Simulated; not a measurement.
**CaSi₂Pd₂, relaxation**

Launch command:

```bash
dft run input.yaml --threads 2 --pin off --max-ram 3584MiB --backend cpu --events-out ev --progress --plain --runs-dir out
```

input.yaml:

```yaml
crystal:
  lattice:
    - [0.0, 4.22147001, 0.0]
    - [4.22147001, 0.0, 0.0]
    - [2.110735, 2.110735, -4.89573315]
  atoms:
    - { symbol: Ca, position: [0.0, 0.0, 0.0] }
    - { symbol: Pd, position: [0.75, 0.25, 0.5], spin: 1, spin_axis: [-0.55523, 0.69727, 0.45336] }
    - { symbol: Pd, position: [0.25, 0.75, 0.5], spin: 1, spin_axis: [0.33364, 0.2654, 0.90457] }
    - { symbol: Si, position: [0.362, 0.362, 0.276] }
    - { symbol: Si, position: [0.638, 0.638, 0.724] }
  symmetry: { tolerance: 0.0003 }
kpoints:
  mp_grid: { grid: [5, 5, 5], shift: [0, 0, 0] }
magnetization:
  noncollinear: true
  spin_orbit: false
scf:
  occupations: { method: gaussian, width: 0.0237 }
  lower_state_search: "off"
hamiltonian:
  pseudopotentials: { kind: paw }
  xc: pbe
basis:
  ecutwfc: 420
  fft_grid_basis: typed
relax:
  max_steps: 60
  cell: { p_target: 5.0 }
output:
  forces: true
  stress: true
  eigenvalues: true
  bader: true
  populations: true
  elf: true
  write_potential: true
  volumetric_format: npy
  dos:
    e_range: [-12, 8]
    de: 0.05
    projected: { site_lists: { Ca: [Ca], Pd: [Pd], Si: [Si] } }
    method: { smearing: { sigma: 0.1, scheme: gaussian } }
checkpoint:
  read: saved_state
```

Origin of the cell: a known structure type with other elements, at an estimated volume, so it need not be a known compound.

The saved state is a converged single point of the same cell.

Output (shortened):

```
Pseudopotentials: kind: paw
Pseudopotential: Ca, paw, valence charge 10, recommended cutoff 420 eV (normal), Ca.paw
Pseudopotential: Pd, paw, valence charge 18, recommended cutoff 420 eV (normal), Pd.paw
Pseudopotential: Si, paw, valence charge 4, recommended cutoff 420 eV (normal), Si.paw
Functional definition: PBE
  exchange = pbe_x(kappa = kappa, mu = beta*pi^2/3)
  correlation = pbe_c(beta = beta)
Crystal: 5 atoms, lattice volume = 87.246 Å³
Basis set: ecut = 420 eV, 1685 PW (Γ), exchange–correlation on 60×60×80 points (8 copies of the dense FFT grid, shifted against one another)
Bands: 66, of which v1, the nominal top of the filled ones, is band 54 counted from 1 (53 counted from 0)
Symmetry: 16 space group operations + 16 with time reversal
[… 10 lines left out …]
Starting moments: Σ|m| = 2 μB on 2 of 5 sites; this step starts from the density that it was given
Functional: x = pbe(κ = 0.804, μ = 0.219515), c = pbe(β = 0.066725)
SCF iter   1: F=—  HF=-17037.789534 eV  Δρ=2.80e-3  dr2=3.00e-3  dr2_m=2.27e-4  |M|=1.13e-3 ∫|m|=3.28e-3 μB mc-row=0.0e0
SCF iter   2: F=—  HF=-17037.792985 eV  Δρ=1.95e-3  dr2=1.24e-3  dr2_m=1.13e-4  |M|=8.35e-4 ∫|m|=2.34e-3 μB mc-row=0.0e0  defer=2
SCF iter   3: F=—  HF=-17037.795601 eV  Δρ=7.41e-4  dr2=2.68e-4  dr2_m=5.57e-5  |M|=5.97e-4 ∫|m|=1.72e-3 μB mc-row=0.0e0  defer=2
SCF iter   4: F=—  HF=-17037.796187 eV  Δρ=2.65e-4  dr2=1.91e-5  dr2_m=2.76e-5  |M|=4.34e-4 ∫|m|=1.26e-3 μB mc-row=0.0e0  defer=2
SCF iter   5: F=—  HF=-17037.796528 eV  Δρ=1.85e-4  dr2=7.82e-6  dr2_m=1.37e-5  |M|=3.40e-4 ∫|m|=9.31e-4 μB mc-row=0.0e0  defer=2
SCF iter   6: F=—  HF=-17037.796641 eV  Δρ=1.30e-4  dr2=4.24e-7  dr2_m=6.81e-6  |M|=2.67e-4 ∫|m|=6.87e-4 μB mc-row=0.0e0  defer=2
SCF iter   7: F=—  HF=-17037.796690 eV  Δρ=9.17e-5  dr2=1.09e-7  dr2_m=3.39e-6  |M|=2.08e-4 ∫|m|=5.08e-4 μB mc-row=0.0e0
SCF iter   8: F=—  HF=-17037.796714 eV  Δρ=6.47e-5  dr2=6.26e-8  dr2_m=1.69e-6  |M|=1.62e-4 ∫|m|=3.77e-4 μB mc-row=0.0e0
SCF iter   9: F=-17037.796740 eV  HF=-17037.796740 eV  Δρ=1.84e-6  dr2=3.30e-9  dr2_m=1.30e-9  |M|=2.91e-5 ∫|m|=4.17e-5 μB mc-row=0.0e0
SCF iter  10: F=-17037.796740 eV  HF=-17037.796740 eV  Δρ=9.77e-7  dr2=1.06e-9  dr2_m=1.10e-10  |M|=1.17e-5 ∫|m|=1.57e-5 μB mc-row=0.0e0
SCF iter  11: F=-17037.796740 eV  HF=-17037.796740 eV  Δρ=1.18e-6  dr2=1.54e-9  dr2_m=3.72e-12  |M|=2.69e-6 ∫|m|=3.38e-6 μB mc-row=0.0e0
relax step   1: F+E_penalty+E_count = -17037.796740 eV  Δ(F+E_penalty+E_count) = +0.000e0 eV  max|allowed force component| = 1.867e0 eV/Å  Δτ_max = 0.0000 Å  P = +6.272 GPa  Ω = 87.246 Å³  (1 […]
relax step   2: F+E_penalty+E_count = -17038.012224 eV  Δ(F+E_penalty+E_count) = -2.155e-1 eV  max|allowed force component| = 3.982e-1 eV/Å  Δτ_max = 0.1406 Å  P = +7.852 GPa  Ω = 83.657 Å³ […]
relax step   3: F+E_penalty+E_count = -17038.111432 eV  Δ(F+E_penalty+E_count) = -9.921e-2 eV  max|allowed force component| = 1.116e-1 eV/Å  Δτ_max = 0.0523 Å  P = +3.159 GPa  Ω = 85.714 Å³ […]
relax step   4: F+E_penalty+E_count = -17038.080415 eV  Δ(F+E_penalty+E_count) = +3.102e-2 eV  max|allowed force component| = 8.474e-4 eV/Å  Δτ_max = 0.0021 Å  P = +5.093 GPa  Ω = 84.481 Å³ […]
relax step   5: F+E_penalty+E_count = -17038.083293 eV  Δ(F+E_penalty+E_count) = -2.878e-3 eV  max|allowed force component| = 2.410e-3 eV/Å  Δτ_max = 0.0015 Å  P = +5.000 GPa  Ω = 84.572 Å³ […]
relax step   6: F+E_penalty+E_count = -17038.082629 eV  Δ(F+E_penalty+E_count) = +6.635e-4 eV  max|allowed force component| = 2.138e-3 eV/Å  Δτ_max = 0.0000 Å  P = +5.000 GPa  Ω = 84.572 Å³  stress off target by 2.58e-2 GPa […]
the starting moments were not kept: the SCF closed with an absolute magnetisation of 2.7e-7 μB, where they sum to 2 μB in size (2 sites). That is at most 0.1 of that sum. Measured as dr2_m me […]
SCF 6 converged in 5 iterations: F = -17038.082629 eV  dr2 = 5.13e-11
basis re-selected at this cell: Δ(F+E_penalty+E_count) = +6.635e-4 eV, ΔP = -0.000 GPa vs the last step (what re-selecting the basis moved, of the pressure what is left beyond the Pulay corre […]
SCF converged after 5 iterations
Magnetization: |M| = 0.0000 μB,  M = (-0.0000, +0.0000, +0.0000) μB
Absolute magnetization: 0.0000 μB (∫|m|, with the PAW one-centre terms)
  site 0: m = (-0.0000, +0.0000, +0.0000) μB, |m| = 0.0000 μB  (R = 1.30 Å)
  site 1: m = (+0.0000, +0.0000, +0.0000) μB, |m| = 0.0000 μB  (R = 1.01 Å)
  site 2: m = (-0.0000, +0.0000, +0.0000) μB, |m| = 0.0000 μB  (R = 1.01 Å)
  site 3: m = (-0.0000, +0.0000, +0.0000) μB, |m| = 0.0000 μB  (R = 0.97 Å)
  site 4: m = (-0.0000, +0.0000, +0.0000) μB, |m| = 0.0000 μB  (R = 0.97 Å)
Free energy (F): -17038.082629 eV
Harris-Foulkes:  -17038.082629 eV  (|F-HF|=1.46e-11)
Internal energy: -17038.081144 eV  (E = F + TS)
E sigma→0 (E₀):  -17038.081887 eV
Entropy (-TS):   -0.001485 eV (-0.297 meV/atom)
Fermi energy:    13.348435 eV
--- Per-component energies (eV) ---
  E_band       = -570.941629
  E_kinetic    = 1393.668102
  E_local      = -6229.374492  (includes V_loc(G=0)·N_el)
  E_nonlocal   = 545.710395
  E_hartree    = 2570.700211
  E_xc         = -590.048197
  E_vxc        = -694.849546  (∫ρ·V_xc dr)
  E_paw        = -9383.475445  (= ΣΔE_a)
  E_vpaw       = -727.497315  (= ΣTr[D̂ρ^β])
  E_aug_tail   = 0.000354  (compensation charges beyond the density's cutoff)
  E_ewald      = -5345.262073
  E_smearing   = -0.001485  (= −TS)
  Σ components = -17038.082629   (vs F -17038.082629, Δ=0.00e0)
--- Forces (eV/Å), atoms counted from 1 ---
  atom   1  Ca     0.000000     0.000000     0.000000
  atom   2  Pd     0.000000    -0.000000     0.000000
  atom   3  Pd    -0.000000     0.000000    -0.000000
  atom   4  Si    -0.000000    -0.000000    -0.002138
  atom   5  Si     0.000000     0.000000     0.002138
  max |Σ_I F_I| component: 2.17e-18 eV/Å
--- Stress (GPa, compression-positive) ---
        5.012488      -0.000000      -0.000000
       -0.000000       5.012488      -0.000000
       -0.000000      -0.000000       4.974225
  P = ⅓ Tr σ = 4.9997 GPa (49.997 kbar)
--- Relaxed structure (5 steps of the walk, 5 accepted, 1 SCFs on fresh bases) ---
  F+E_penalty+E_count = -17038.082629 eV   max|allowed force component| = 2.138e-3 eV/Å   (the final SCF, on the basis selected at the relaxed cell)
  cell:  # Å, volume = 84.5718 Å³
    - [-2.871e-18, 4.137438, -2.112e-9]
    - [4.137438, -2.871e-18, -2.112e-9]
    - [2.068719, 2.068719, -4.940407]
  atoms:
    - { symbol: Ca, position: [2.834e-19, 2.834e-19, -5.669e-19] }
    - { symbol: Pd, position: [0.75, 0.250000, 0.500000] }
    - { symbol: Pd, position: [0.250000, 0.75, 0.500000] }
    - { symbol: Si, position: [0.381344, 0.381344, 0.237312] }
    - { symbol: Si, position: [0.618656, 0.618656, 0.762688] }
--- Löwdin populations: 5 sites ---
  site symbol       q [e]
     0     Ca      8.4702
     1     Pd     17.3128
     2     Pd     17.3128
     3     Si      5.0327
     4     Si      5.0327
  spilling = 0.015534 (of n_electrons = 54.000000)
--- Bader charges: 5 sites ---
  site symbol  charge [e]  shift [e]  m_x [muB]  m_y [muB]  m_z [muB]
     0     Ca      1.3542     0.0000     0.0000     0.0000     0.0000
     1     Pd     -0.7750     0.0023     0.0000     0.0000     0.0000
     2     Pd     -0.7751     0.0023     0.0000     0.0000     0.0000
     3     Si      0.0979     0.0023     0.0000     0.0000     0.0000
     4     Si      0.0980     0.0023     0.0000     0.0000     0.0000
  estimated error of the sums over rays = 5.8e-4 e
```

The starting structure.

Space group I4/mmm (No. 139); the run's cell has a = 4.221 Å, b = 4.221 Å, c = 5.734 Å, α = 68.40°, β = 68.40°, γ = 90.00°. Shortest distances: Pd–Si 2.38 Å, Si–Si 2.70 Å, Pd–Pd 2.99 Å, Ca–Pd 3.23 Å, Ca–Si 3.28 Å.

After:

Space group I4/mmm (No. 139); the run's cell has a = 4.137 Å, b = 4.137 Å, c = 5.742 Å, α = 68.88°, β = 68.88°, γ = 90.00°. Shortest distances: Si–Si 2.34 Å, Pd–Si 2.44 Å, Pd–Pd 2.93 Å, Ca–Si 3.15 Å, Ca–Pd 3.22 Å.

```
Enthalpy lowered by     : 73.9 meV/atom
Volume change           : -3.07 %
Final pressure          : 5.00 GPa
Relaxation steps listed : 6
```

Caveats: a starting moment was lost; the k mesh is coarse if the cell is a metal; the relaxation held the start's symmetry, so the end may be a saddle point.

The run took 120 s of wall time on 2 CPU thread(s) of a shared host, from a saved density.
